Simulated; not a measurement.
Computed with DFT PBE, scalar-relativistic, plane waves, PAW. Settings: cutoff 420 eV, Γ-centred meshes spaced at most about 0.3 Å⁻¹, and about 0.25 Å⁻¹ or finer for metals (2π included), Gaussian smearing. No spin polarisation.

Each guess is relaxed in cell and atoms at zero pressure, on a coarse mesh first where it starts far from rest and then on a converged one. The steps can't lower the symmetry of the start, but it can rise. Energies are static (0 K, no zero-point motion).

Two unrelaxed guesses for CuRu₂:

A.

```
Cu Ru
1.0
     0.00000    3.42203    3.42203
     3.42203    0.00000    3.42203
     3.42203    3.42203    0.00000
Cu Ru
2 4
Direct
  0.50000 0.50000 0.50000
  0.75000 0.75000 0.75000
  0.12500 0.12500 0.12500
  0.62500 0.12500 0.12500
  0.12500 0.62500 0.12500
  0.12500 0.12500 0.62500
```

B.

```
Cu Ru
1.0
     2.25236    0.00000    0.00000
    -1.12618    1.95060    0.00000
     0.00000    0.00000   11.99266
Cu Ru
1 2
Direct
  0.33333 0.66667 0.00000
  0.66667 0.33333 0.90800
  0.66667 0.33333 0.09200
```

Question: Do they relax into the same structure? If not, which is lower?

Answer: No. B ends lower, by 0.40 eV/atom. A: Fd-3m at 13.4 Å³/atom → Fd-3m (cubic Laves (C15) type) at 14.9 Å³/atom; B: P-6m2 at 17.6 Å³/atom → P-6m2 at 13.8 Å³/atom. Counting all near atoms (those within 1.25 times the shortest distance at each site; a plus sign parts nearer from farther groups), the end of A has Cu 16, Ru 6+6 and the end of B has Cu 12, Ru 1+9. End of A. Conventional cell: a = 7.099 Å. Cu is surrounded by 12 Ru at 2.94 Å and 4 Cu at 3.07 Å; Ru is surrounded by 6 Ru at 2.51 Å and 6 Cu at 2.94 Å. End of B. Conventional cell: a = 2.674 Å, c = 6.689 Å. Cu has 6 Cu at 2.67 Å and 6 Ru at 2.68 Å; Ru has 1 Ru at 2.31 Å, 6 Ru at 2.67 Å and 3 Cu at 2.68 Å.

Ends held by symmetry can be saddle points. Even the lowest of the cells shown lies +0.36 eV/atom against the elements. Some structure types and database cells were kept out of the candidates from the start, so a known form may be missing.
